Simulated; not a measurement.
Structure: CaSnO3 (cubic perovskite), at its r2SCAN minimum. Ca is surrounded by 12 O at 2.84 Å; Sn is surrounded by 6 O at 2.01 Å; O is surrounded by 2 Sn at 2.01 Å and 4 Ca at 2.84 Å.

Space group Pm-3m (No. 221). a = 4.017 Å, b = 4.017 Å, c = 4.017 Å, α = 90.00°, β = 90.00°, γ = 90.00°
```tsv
atom	site	symmetry	x	y	z
Ca	1a	m-3m	0.0000	0.0000	0.0000
Sn	1b	m-3m	0.5000	0.5000	0.5000
O	3c	4/mm.m	0.5000	0.5000	0.0000
```

5 runs of the program on this cell differ in the functional (and in the settings that go with it). Levels are in eV from each run's valence top; v1 is the last filled band, c1 the first empty one.

Run A, mean stress -4.6 GPa (compression positive):
```
point     v4     v3     v2     v1    c1    c2
    Γ  -1.11  -1.03  -1.03  -1.03  1.67  4.44
    X  -1.45  -1.45  -1.24  -1.24  5.59  5.61
    M  -1.72  -1.72  -0.64  -0.08  5.73  6.02
    R  -0.62   0.00   0.00   0.00  4.88  4.88
```

Run B, mean stress -0.3 GPa (compression positive):
```
point     v4     v3     v2     v1    c1    c2
    Γ  -1.21  -1.02  -1.02  -1.02  4.17  7.06
    X  -1.57  -1.57  -1.26  -1.26  8.29  8.33
    M  -1.82  -1.82  -0.45  -0.08  8.52  8.83
    R  -0.43   0.00   0.00   0.00  7.53  7.53
```

Run C, mean stress 0.0 GPa (compression positive):
```
point     v4     v3     v2     v1    c1    c2
    Γ  -1.14  -1.01  -1.01  -1.01  2.60  5.14
    X  -1.46  -1.46  -1.23  -1.23  6.29  6.36
    M  -1.71  -1.71  -0.57  -0.08  6.42  6.68
    R  -0.55   0.00   0.00   0.00  5.64  5.64
```

Run D, mean stress +5.5 GPa (compression positive):
```
point     v4     v3     v2     v1    c1    c2
    Γ  -1.10  -1.00  -1.00  -1.00  1.85  4.55
    X  -1.43  -1.43  -1.22  -1.22  5.66  5.76
    M  -1.69  -1.69  -0.61  -0.08  5.77  6.06
    R  -0.59   0.00   0.00   0.00  4.97  4.97
```

Run E, mean stress -0.5 GPa (compression positive):
```
point     v4     v3     v2     v1    c1    c2
    Γ  -1.20  -1.02  -1.02  -1.02  3.54  6.41
    X  -1.56  -1.56  -1.25  -1.25  7.62  7.66
    M  -1.81  -1.81  -0.45  -0.08  7.85  8.16
    R  -0.43   0.00   0.00   0.00  6.87  6.87
```

**Question.** Match the runs to LDA, PBE, r2SCAN, HSE06, DDH-PBE0.

**Answer.** A is LDA, B is DDH-PBE0, C is r2SCAN, D is PBE, E is HSE06. In order of the gap: LDA 1.67, PBE 1.85, r2SCAN 2.60, HSE06 3.54, DDH-PBE0 4.17 eV. The stress vanishes for r2SCAN, which relaxed the cell.

The cell comes from a prototype generator: it can be a known phase or a hypothetical one. Spin polarisation is off.

Spin-orbit coupling is left out, which matters wherever the heavy atoms make up the band edges.

The stress of a hybrid is loosely converged in these runs.

The meshes of the hybrids are coarse, so their gaps aren't converged to the digits shown.

Run times: 8 timed runs behind this (inputs of 5 atoms) took 1.1 to 47 s of wall time each (median 5.1 s), on 2 threads of AMD EPYC 7R13 (Zen 3), plus one NVIDIA H100 GPU for 2 of the runs. Among them: LDA single point, 1.1 s on 2 threads; PBE band structure, 1.6 s on 2 threads; r2SCAN single point, 2.3 s on 2 threads; PBE relaxation, 4.2 s on 2 threads; r2SCAN relaxation, 6 s on 2 threads; HSE06 single point, 45 s on one NVIDIA H100 GPU, with 2 threads. The times give a sense of scale, and aren't a controlled comparison. The hosts were shared, and the program was a development build.
